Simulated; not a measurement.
A 6-atom cell of HfSnO4 built on the cubic fluorite structure (relaxed group P4/mmm) at its r2SCAN geometry, run at 3 levels of theory. No spin polarisation and no zero-point or thermal motion; the cell was built from a prototype and may be hypothetical.

The r2SCAN input:
```yaml
crystal:
  lattice:
    - [3.5829620427, 0.0, 0.0]
    - [0.0, 3.5829620427, 0.0]
    - [0.0, 0.0, 5.0685454479]
  atoms:
    - { symbol: Hf, position: [0.0, 0.0, 0.0] }
    - { symbol: O, position: [0.0, 0.5, 0.7498033272] }
    - { symbol: O, position: [0.0, 0.5, 0.2501966728] }
    - { symbol: Sn, position: [0.5, 0.5, 0.5] }
    - { symbol: O, position: [0.5, 0.0, 0.2501966728] }
    - { symbol: O, position: [0.5, 0.0, 0.7498033272] }
kpoints:
  mp_grid: { grid: [8, 8, 6] }
  band_path:
    path:
      - [0.0, 0.0, 0.0]
      - [0.0, 0.5, 0.0]
      - [0.5, 0.5, 0.0]
      - [0.0, 0.0, 0.5]
      - [0.0, 0.5, 0.5]
      - [0.5, 0.5, 0.5]
    npoints: 1
hamiltonian:
  xc: r2scan
scf:
  occupations: { method: fixed }
  n_extra_bands: 5
output:
  forces: true
  stress: true
  eigenvalues: true
  write_density: true
  write_potential: true
  elf: true
  volumetric_format: npy
```

Main results, then, where recorded, the levels near the gap in eV from the Fermi energy (columns number the bands from 0), one row a point of the path (Γ, X, M, Z, R, A):
```
Crystal: 6 atoms, lattice volume = 65.068 Å³
Symmetry: 16 space group operations
Space group: P4/mmm (ITA 123)
```
```
Basis set: ecut = 500 eV, 1675 PW (Γ)
Bands: 37, of which v1, the nominal top of the filled ones, is band 32 counted from 1 (31 counted from 0)
k-points: 60 of 384
Free energy (F): -24051.384076 eV
Fermi energy:    13.604830 eV
--- Forces (eV/Å), atoms counted from 1 ---
  atom   1  Hf      0.00000      0.00000      0.00000
  atom   2  O       0.00000      0.00000    -0.00057
  atom   3  O       0.00000      0.00000      0.00057
  atom   4  Sn      0.00000      0.00000      0.00000
  atom   5  O       0.00000      0.00000      0.00057
  atom   6  O       0.00000      0.00000    -0.00057
--- Stress (GPa, compression-positive) ---
        0.034179       0.000000       0.000000
        0.000000       0.034179       0.000000
        0.000000       0.000000       0.011807
  P = ⅓ Tr σ = 0.0267 GPa (0.267 kbar)
```
```tsv
band_28	band_29	band_30	band_31	band_32	band_33	band_34
-0.895	-0.642	-0.642	-0.075	1.443	4.967	5.112
-1.876	-1.846	-1.240	-0.249	4.844	5.017	5.208
-0.926	-0.228	-0.135	0.000	1.578	5.314	7.853
-1.488	-1.488	-0.418	-0.418	3.654	4.574	5.114
-2.812	-2.443	-2.123	-1.896	5.260	5.508	5.760
-1.457	-0.353	-0.212	-0.009	4.552	5.123	5.705
```

The r2SCAN gap is indirect, 1.44 eV (M to Γ), below the direct gap of 1.52 eV at Γ.

Question: In the first input these blocks are replaced (the band path and keys that only write files left aside):
```yaml
kpoints:
  mp_grid: { grid: [4, 4, 4] }
hamiltonian:
  xc: hse06
```
What comes out?

Answer:
```
Basis set: ecut = 420 eV, 1245 PW (Γ)
Bands: 37, of which v1, the nominal top of the filled ones, is band 32 counted from 1 (31 counted from 0)
k-points: 18 of 64
Exchange kernel: α = 0.2500, screened, ω = 0.2079 Å⁻¹, Wigner–Seitz truncation, v(0) = 1029.1096 eV·Å³, q-mesh 4×4×4
hybrid outer 1: dexx = +3.632e-2 eV, tail = 1.14e-3 eV
hybrid outer 2: dexx = +4.215e-6 eV, tail = 1.98e-7 eV, Δε = 8.01e-3 eV, ΔF = 7.51e-3 eV/Å
hybrid outer 3: dexx = +4.754e-9 eV, tail = 2.48e-9 eV, Δε = 1.52e-4 eV, ΔF = 7.12e-5 eV/Å
Free energy (F): -24023.301462 eV
Fermi energy:    12.941903 eV
--- Forces (eV/Å), atoms counted from 1 ---
  atom   1  Hf      0.00000      0.00000      0.00000
  atom   2  O       0.00000      0.00000    -0.07544
  atom   3  O       0.00000      0.00000      0.07544
  atom   4  Sn      0.00000      0.00000      0.00000
  atom   5  O       0.00000      0.00000      0.07544
  atom   6  O       0.00000      0.00000    -0.07544
--- Stress (GPa, compression-positive) ---
       -1.426333       0.000000       0.000000
        0.000000      -1.426333       0.000000
        0.000000       0.000000      -1.418696
  P = ⅓ Tr σ = -1.4238 GPa (-14.238 kbar)
```
```tsv
band_28	band_29	band_30	band_31	band_32	band_33	band_34
-0.993	-0.684	-0.684	-0.117	2.316	6.051	6.305
-2.075	-1.949	-1.329	-0.293	5.998	6.062	6.389
-0.995	-0.224	-0.142	-0.092	2.512	6.492	9.121
-1.593	-1.593	-0.485	-0.485	4.590	5.617	6.307
-2.934	-2.618	-2.320	-2.104	6.456	6.592	6.997
-1.608	-0.365	-0.311	0.000	5.690	6.188	6.947
```
The HSE06 gap is indirect, 2.32 eV (A to Γ), below the direct gap of 2.43 eV at Γ. With the atoms held, the mean pressure is -1.4 GPa (compression positive). (The program warns that its thresholds are loose for a hybrid's stress.)

Question: Another run on the same cell gave
```
Basis set: ecut = 420 eV, 1245 PW (Γ)
Bands: 37, of which v1, the nominal top of the filled ones, is band 32 counted from 1 (31 counted from 0)
k-points: 18 of 64
hybrid outer 1: dexx = +4.718e-2 eV, tail = 1.24e-3 eV
hybrid outer 2: dexx = +4.948e-6 eV, tail = 3.37e-7 eV, Δε = 1.29e-2 eV, ΔF = 2.30e-3 eV/Å
hybrid outer 3: dexx = +8.483e-9 eV, tail = 3.91e-9 eV, Δε = 1.38e-4 eV, ΔF = 5.47e-5 eV/Å
Free energy (F): -24020.622248 eV
Fermi energy:    12.553290 eV
--- Forces (eV/Å), atoms counted from 1 ---
  atom   1  Hf      0.00000      0.00000      0.00000
  atom   2  O       0.00000      0.00000    -0.08141
  atom   3  O       0.00000      0.00000      0.08141
  atom   4  Sn      0.00000      0.00000      0.00000
  atom   5  O       0.00000      0.00000      0.08141
  atom   6  O       0.00000      0.00000    -0.08141
--- Stress (GPa, compression-positive) ---
       -1.417991       0.000000       0.000000
        0.000000      -1.417991       0.000000
        0.000000       0.000000      -1.398634
  P = ⅓ Tr σ = -1.4115 GPa (-14.115 kbar)
```
```tsv
band_28	band_29	band_30	band_31	band_32	band_33	band_34
-0.988	-0.686	-0.686	-0.119	3.036	6.806	7.075
-2.080	-1.954	-1.337	-0.290	6.762	6.837	7.161
-1.002	-0.222	-0.151	-0.086	3.255	7.258	9.901
-1.597	-1.597	-0.482	-0.482	5.346	6.377	7.074
-2.950	-2.631	-2.329	-2.110	7.227	7.371	7.775
-1.623	-0.373	-0.304	0.000	6.457	6.964	7.720
```
Which level of theory and mesh gave it?

Answer: It is PBE0, judged by the exchange loop and the size of the gap (a near hybrid could fit too), on 4×4×4; the blocks that differ from the first input, but for the band path:
```yaml
kpoints:
  mp_grid: { grid: [4, 4, 4] }
hamiltonian:
  xc: pbe0
```
With PBE0 the valence top lies at A and the conduction bottom at Γ, 3.04 eV higher; the smallest vertical gap, at Γ, is 3.15 eV. With the atoms held, the mean pressure is -1.4 GPa (compression positive). The stress of a hybrid is loosely converged here.

Small level splittings and stresses of the hybrids carry the error of their coarser meshes.

Totals of different functionals can't be compared.

No spin-orbit coupling is included; it can move band edges with weight on the heavy atoms by tenths of an eV.

The meshes of the hybrids are coarse, so their gaps aren't converged to the digits shown.

Wall times with 6 atoms in the input: PBE band structure, 5.1 s on 2 threads; r2SCAN single point, 10 s on 2 threads; r2SCAN relaxation, 22 s on 2 threads; PBE relaxation, 29 s on 2 threads; HSE06 single point, 50 s on one NVIDIA H100 GPU, with 2 threads; PBE0 single point, 55 s on one NVIDIA H100 GPU, with 2 threads. They ran on 2 threads of AMD EPYC 7R13 (Zen 3), plus one NVIDIA H100 GPU for 2 of the runs. The times give a sense of scale, and aren't a controlled comparison. The hosts were shared, so the times are rough. The program was a development build.
